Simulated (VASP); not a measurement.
# ScAlN2 (ordered alloy on wurtzite lattice): a PBEsol single-point calculation in VASP

INCAR

```
NELM = 120
EDIFF = 1E-7
SIGMA = 0.01
IBRION = -1
LREAL = .FALSE.
NBANDS = 20
LWAVE = .FALSE.
LCHARG = .TRUE.
ISMEAR = 0
LASPH = .TRUE.
ENCUT = 520
GGA = PS
LELF = .TRUE.
ISIF = 2
NSW = 0
PREC = Accurate
```

KPOINTS

```
KPOINTS created by Atomic Simulation Environment
0
Gamma
12 12 6
0 0 0
```

KPOINTS_OPT

```
special points
6
Reciprocal
0.0000000000 0.0000000000 0.0000000000 1
0.5000000000 0.0000000000 0.0000000000 1
0.3333333333 0.3333333333 0.0000000000 1
0.0000000000 0.0000000000 0.5000000000 1
0.5000000000 0.0000000000 0.5000000000 1
0.3333333333 0.3333333333 0.5000000000 1
```

POSCAR

```
Al Sc N
 1.0000000000000000
     3.3222976033129403    0.0000000000287195    0.0000000000000000
    -1.6611488016813416    2.8771941233868019    0.0000000000000000
     0.0000000000000000    0.0000000000000000    5.1666431348404078
 Al  Sc  N
   1   1   2
Cartesian
 -0.0000000000165811  1.9181294156007747 -0.0051965539837872
  1.6611488016481792  0.9590647078147471  2.5094370649767992
 -0.0000000000165811  1.9181294156007747  1.8706353805453531
  1.6611488016481792  0.9590647078147471  4.6667495944323489
```

VASP ran with the recommended PBE PAW datasets (24 valence electrons in the cell).

Command

```
mpirun -np 1 vasp_std
```

OSZICAR

```
N       E                     dE             d eps       ncg     rms          rms(c)
DAV:   1     0.247340975880E+03    0.24734E+03   -0.12043E+04  4000   0.122E+03
DAV:   2    -0.127010338885E+02   -0.26004E+03   -0.25173E+03  4156   0.380E+02
DAV:   3    -0.403239323287E+02   -0.27623E+02   -0.26806E+02  5920   0.119E+02
DAV:   4    -0.411376470935E+02   -0.81371E+00   -0.81172E+00  6064   0.225E+01
DAV:   5    -0.411473732322E+02   -0.97261E-02   -0.97235E-02  4996   0.216E+00    0.190E+01
DAV:   6    -0.340865390773E+02    0.70608E+01   -0.32124E+01  6516   0.475E+01    0.760E+00
DAV:   7    -0.340258577805E+02    0.60681E-01   -0.16488E+00  5908   0.118E+01    0.537E+00
DAV:   8    -0.339669507457E+02    0.58907E-01   -0.24023E-01  6384   0.538E+00    0.767E-01
DAV:   9    -0.339619845408E+02    0.49662E-02   -0.12123E-02  6352   0.135E+00    0.468E-01
DAV:  10    -0.339613551058E+02    0.62943E-03   -0.11798E-02  6400   0.108E+00    0.174E-01
DAV:  11    -0.339611208109E+02    0.23429E-03   -0.13812E-03  5904   0.285E-01    0.464E-02
DAV:  12    -0.339611225716E+02   -0.17607E-05   -0.89082E-05  6432   0.100E-01    0.105E-02
DAV:  13    -0.339611229283E+02   -0.35677E-06   -0.58974E-06  6252   0.227E-02    0.577E-03
DAV:  14    -0.339611229238E+02    0.45379E-08   -0.61765E-07  4932   0.670E-03
   1 F= -.33961123E+02 E0= -.33961123E+02  d E =-.703192E-15
       N       E                     dE             ncg
DAV:   1     0.392149849415E+04   -0.37187E+04      240
DAV:   2     0.247011834893E+04   -0.14514E+04      240
DAV:   3     0.232803464572E+04   -0.14208E+03      336
DAV:   4     0.232193543865E+04   -0.60992E+01      340
DAV:   5     0.232182553356E+04   -0.10991E+00      316
DAV:   6     0.232182094276E+04   -0.45908E-02      356
DAV:   7     0.232182064254E+04   -0.30022E-03      340
DAV:   8     0.232182064075E+04   -0.17893E-05      308
DAV:   9     0.232182064070E+04   -0.48568E-07      228
```

From OUTCAR

```
k-points           NKPTS =    100   k-points in BZ     NKDIM =    100   number of bands    NBANDS=     20

   NELECT =      24.0000    total number of electrons

   dimension x,y,z NGX =    28 NGY =   28 NGZ =   40
   dimension x,y,z NGXF=    56 NGYF=   56 NGZF=   80

  energy-cutoff  :      520.00
  volume of cell :       49.39
      direct lattice vectors                 reciprocal lattice vectors
     3.322297603  0.000000000  0.000000000     0.300996515  0.173780419  0.000000000
    -1.661148802  2.877194123  0.000000000    -0.000000000  0.347560838  0.000000000
     0.000000000  0.000000000  5.166643135     0.000000000  0.000000000  0.193549269

 k-points in reciprocal lattice and weights: KPOINTS created by Atomic Simulation Env
   0.00000000  0.00000000  0.00000000       0.001
   0.08333333 -0.00000000  0.00000000       0.007
   0.16666667 -0.00000000  0.00000000       0.007
   0.25000000 -0.00000000  0.00000000       0.007
   0.33333333 -0.00000000  0.00000000       0.007
   0.41666667 -0.00000000  0.00000000       0.007
   0.50000000 -0.00000000  0.00000000       0.003
   0.08333333  0.08333333  0.00000000       0.007
   ...

 E-fermi :   4.1272

 k-point     1 :       0.0000    0.0000    0.0000
  band No.  band energies     occupation
      1     -42.4777      2.00000
      2     -21.3605      2.00000
      3     -21.1508      2.00000
      4     -21.1508      2.00000
      5      -9.5882      2.00000
      6      -7.7062      2.00000
      7       0.1579      2.00000
      8       2.5727      2.00000
      9       2.5727      2.00000
     10       3.4609      2.00000
     11       3.4609      2.00000
     12       3.7475      2.00000
     13       7.2815      0.00000
     14       9.0777      0.00000
     15       9.0777      0.00000
     16      10.7525      0.00000
     17      11.9348      0.00000
     18      12.5304      0.00000
     19      12.5304      0.00000
     20      14.0587      0.00000

 k-point     2 :       0.0833   -0.0000    0.0000
  band No.  band energies     occupation
      1     -42.4746      2.00000
      2     -21.3573      2.00000
      3     -21.1814      2.00000
      4     -21.1572      2.00000
      5      -9.5156      2.00000
      6      -7.6746      2.00000
      7       0.2349      2.00000
      8       2.4647      2.00000
      9       2.6193      2.00000
     10       3.0631      2.00000
     11       3.4145      2.00000
     12       3.7651      2.00000
     13       7.7022      0.00000
     14       8.9291      0.00000
     15       9.0447      0.00000
     16      10.6301      0.00000
     17      12.1401      0.00000
     18      12.4298      0.00000
     19      12.5400      0.00000
     20      13.8047      0.00000

 k-point     3 :       0.1667   -0.0000    0.0000
  band No.  band energies     occupation
      1     -42.4663      2.00000
      2     -21.3525      2.00000
      3     -21.2597      2.00000
      4     -21.1744      2.00000
      5      -9.3089      2.00000
      6      -7.5940      2.00000
      7       0.4479      2.00000
      8       2.0334      2.00000
      9       2.4152      2.00000
     10       2.7263      2.00000
     11       3.3133      2.00000
     12       3.7856      2.00000
     13       8.4689      0.00000
     14       8.6702      0.00000
     15       8.9907      0.00000
     16      10.3130      0.00000
     17      11.9855      0.00000
     18      12.5128      0.00000
     19      12.7343      0.00000
     20      13.5366      0.00000

 k-point     4 :       0.2500   -0.0000    0.0000
  band No.  band energies     occupation
      1     -42.4549      2.00000
      2     -21.4004      2.00000
      3     -21.3097      2.00000
      4     -21.1980      2.00000
      5      -9.0011      2.00000
      6      -7.5016      2.00000
      7       0.6915      2.00000
      8       1.2051      2.00000
      9       2.1805      2.00000
     10       2.7763      2.00000
     11       3.2802      2.00000
     12       3.7824      2.00000
     13       8.1059      0.00000
     14       9.0095      0.00000
     15       9.3468      0.00000
     16      10.0079      0.00000
     17      11.5816      0.00000
     18      12.3417      0.00000
     19      12.5391      0.00000
     20      14.3348      0.00000

 k-point     5 :       0.3333   -0.0000    0.0000
  band No.  band energies     occupation
      1     -42.4434      2.00000
      2     -21.5032      2.00000
      3     -21.3018      2.00000
      4     -21.2214      2.00000
      5      -8.6481      2.00000
      6      -7.4414      2.00000
      7       0.2350      2.00000
      8       1.1375      2.00000
      9       2.1189      2.00000
     10       2.6975      2.00000
     11       3.3808      2.00000
     12       3.7658      2.00000
     13       7.7781      0.00000
     14       9.1716      0.00000
     15       9.4510      0.00000
     16       9.8623      0.00000
     17      11.1123      0.00000
     18      11.9808      0.00000
     19      12.5713      0.00000
     20      14.5896      0.00000

 k-point     6 :       0.4167   -0.0000    0.0000
  band No.  band energies     occupation
      1     -42.4351      2.00000
      2     -21.5811      2.00000
      3     -21.2916      2.00000
      4     -21.2385      2.00000
      5      -8.3376      2.00000
      6      -7.4376      2.00000
      7      -0.3160      2.00000
      8       1.3204      2.00000
      9       2.1389      2.00000
     10       2.6039      2.00000
     11       3.4897      2.00000
     12       3.7803      2.00000
     13       7.6620      0.00000
     14       9.1414      0.00000
     15       9.4532      0.00000
     16       9.7062      0.00000
     17      10.7604      0.00000
     18      11.5269      0.00000
     19      12.7292      0.00000
     20      14.5968      0.00000

 k-point     7 :       0.5000   -0.0000    0.0000
  band No.  band energies     occupation
      1     -42.4320      2.00000
      2     -21.6096      2.00000
      3     -21.2877      2.00000
      4     -21.2447      2.00000
      5      -8.2023      2.00000
      6      -7.4545      2.00000
      7      -0.5182      2.00000
      8       1.3910      2.00000
      9       2.1470      2.00000
     10       2.5671      2.00000
     11       3.5315      2.00000
     12       3.8041      2.00000
     13       7.6796      0.00000
     14       8.9117      0.00000
     15       9.6307      0.00000
     16       9.6402      0.00000
     17      10.6449      0.00000
     18      11.2816      0.00000
     19      12.7602      0.00000
     20      14.6681      0.00000

 k-point     8 :       0.0833    0.0833    0.0000
  band No.  band energies     occupation
      1     -42.4689      2.00000
      2     -21.3528      2.00000
      3     -21.2348      2.00000
      4     -21.1705      2.00000
      5      -9.3759      2.00000
      6      -7.6184      2.00000
      7       0.3812      2.00000
      8       2.2845      2.00000
      9       2.4126      2.00000
     10       2.7785      2.00000
     11       3.3100      2.00000
     12       3.7826      2.00000
     13       8.3267      0.00000
     14       8.7366      0.00000
     15       8.9488      0.00000
     16      10.4184      0.00000
     17      12.0278      0.00000
     18      12.5476      0.00000
     19      12.7168      0.00000
     20      13.4901      0.00000

 k-point     9 :       0.1667    0.0833    0.0000
  band No.  band energies     occupation
      1     -42.4591      2.00000
      2     -21.3678      2.00000
      3     -21.3017      2.00000
      4     -21.1947      2.00000
      5      -9.1181      2.00000
      6      -7.5322      2.00000
      7       0.6323      2.00000
      8       1.5567      2.00000
      9       2.1513      2.00000
     10       2.8252      2.00000
     11       3.1872      2.00000
     12       3.7910      2.00000
     13       8.3642      0.00000
     14       8.8147      0.00000
     15       9.2431      0.00000
     16      10.1423      0.00000
     17      11.6264      0.00000
     18      12.4888      0.00000
     19      12.6920      0.00000
     20      13.9524      0.00000

 k-point    10 :       0.2500    0.0833    0.0000
  band No.  band energies     occupation
      1     -42.4476      2.00000
      2     -21.4556      2.00000
      3     -21.3057      2.00000
      4     -21.2227      2.00000
      5      -8.7854      2.00000
      6      -7.4571      2.00000
      7       0.5844      2.00000
      8       1.0840      2.00000
      9       2.0536      2.00000
     10       2.7041      2.00000
     11       3.2434      2.00000
     12       3.7816      2.00000
     13       7.9963      0.00000
     14       8.8822      0.00000
     15       9.6828      0.00000
     16       9.9670      0.00000
     17      11.2020      0.00000
     18      12.2531      0.00000
     19      12.5337      0.00000
     20      14.6306      0.00000

 ...

  Total       -0.2485583     -0.2485583     -0.2990332      0.0000000      0.0000000      0.0000000
  in kB       -8.0634822     -8.0634822     -9.7009394      0.0000000      0.0000000      0.0000000
  external PRESSURE =      -8.6093013 kB  Pullay stress =       0.0000000 kB

 POSITION                                       TOTAL-FORCE (eV/Angst)
 -----------------------------------------------------------------------------------
     -0.00000      1.91813      5.16145         0.000000     -0.000000     -0.141565
      1.66115      0.95906      2.50944        -0.000000     -0.000000      0.037981
     -0.00000      1.91813      1.87064         0.000000     -0.000000      0.152086
      1.66115      0.95906      4.66675        -0.000000      0.000000     -0.048502
 -----------------------------------------------------------------------------------
    total drift:                                0.000000      0.000000     -0.000305

  FREE ENERGIE OF THE ION-ELECTRON SYSTEM (eV)
  ---------------------------------------------------
  free  energy   TOTEN  =       -33.9611229238 eV

  energy  without entropy=      -33.9611229238  energy(sigma->0) =      -33.96112292
```

| Quantity | Value |
| --- | --- |
| gap between bands v and c | 3.14 eV |
| least direct gap | 3.14 eV |
| pressure | -0.9 GPa |
| largest force | 0.15 eV/Å |

Band v is the last that the valence electrons fill when counted band by band, and c is the next.

The run took about 2.1 min on one core of a shared host (Intel Xeon Platinum 8488C) and held 0.31 GiB at most.
